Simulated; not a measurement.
Fluorite ZnF2, relaxed with r2SCAN in a plane-wave code. Space group Fm-3m (No. 225), cubic; a = 4.985 Å in the conventional setting, 10.33 Å³ an atom. Zn has 8 F at 2.16 Å; F has 4 Zn at 2.16 Å.

The axes x, y and z are those of this cell:
```yaml
crystal:
  lattice:
    - [0.00000, 2.49265, 2.49265]
    - [2.49265, 0.00000, 2.49265]
    - [2.49265, 2.49265, 0.00000]
  atoms:
    - { symbol: Zn, position: [0.00000, 0.00000, 0.00000] }
    - { symbol: F, position: [0.25000, 0.25000, 0.25000] }
    - { symbol: F, position: [0.75000, 0.75000, 0.75000] }
```

Unstrained: PBE gives an indirect gap of 3.559 eV, from W to Γ; the least direct gap is 4.268 eV at Γ. With r2SCAN the valence top lies at W and the conduction bottom at Γ, 4.298 eV higher; the smallest vertical gap, at Γ, is 5.005 eV. The HSE06 gap is indirect, 5.911 eV (W to Γ), below the direct gap of 6.989 eV at Γ. Meshes: PBE 8×8×8, r2SCAN 8×8×8, HSE06 6×6×6. Strains are changes of length per length, and xy shears are angles. After each strain the atoms were relaxed again with r2SCAN within the symmetry that the strain leaves, so tilts or polar shifts that break it weren't tested; points keep the names that they have in the unstrained zone. Simulation only: spin-unpolarised, and no claim that this is the phase found in nature.

Q: Apply xy shear, engineering strain (angle) +0.35 %. How far does the gap move, against the unstrained cell?

A: PBE: the gap goes from 3.559 to 3.559 eV (0.000 eV). r2SCAN: the gap goes from 4.298 to 4.298 eV (0.000 eV). HSE06: the gap goes from 5.911 to 5.911 eV (0.000 eV). The r2SCAN energy rises by 0.0 meV an atom.

Q: One strain changed the r2SCAN stress by xx +5.96, yy +5.96, zz -0.02 GPa (compression positive) and the gap by +0.087 eV (PBE), +0.089 eV (r2SCAN), +0.101 eV (HSE06). Which kind of strain was it, and roughly how large?

A: Epitaxial -1.72 % in the xy plane, free normal strain +0.81 %. The pattern of the stress gives the kind; the size needs the stiffness, so it is an estimate.

Q: For epitaxial +1.03 % in the plane normal to [111], how far does the free direction move, and what happens to the gap?

A: The normal strain at zero normal stress is -1.91 %, 1.85 of the in-plane strain with the sign turned. PBE: the gap goes from 3.559 to 3.560 eV (+0.001 eV); the edges go from W → Γ to (0.245, -1/2, -0.245) → Γ. r2SCAN: the gap goes from 4.298 to 4.297 eV (-0.001 eV); the edges go from W → Γ to (0.245, -1/2, -0.245) → Γ. HSE06: the gap goes from 5.911 to 5.912 eV (+0.001 eV); the edges go from W → Γ to (0.245, -1/2, -0.245) → Γ.

Where an edge lies off the special points, it is a point of the mesh or the k point where a search put PBE's edge or least direct gap, reused for the other functionals, whose own edges may lie a little apart.

Coordinates of k points refer to the reciprocal vectors of the primitive cell of the runs.

The meshes of the hybrids are coarse, so their gaps aren't converged to the digits shown.

Wall time of the runs with 3 atoms in the input: PBE single point (4 runs), 0.68 to 1 s each; r2SCAN single point (4 runs), 1.6 to 2.6 s each; HSE06 single point (4 runs), 20 to 37 s each. They ran on 4 threads of Arm Neoverse N1 or Arm Neoverse V1. Launch command of the longest: `dft run input.yaml --threads 4 --pin off --max-ram 4608MiB --backend cpu --events-out ev --progress --plain --runs-dir out`. The times give a sense of scale, and aren't a controlled comparison. The hosts were shared, so the times are rough. The program was a development build.
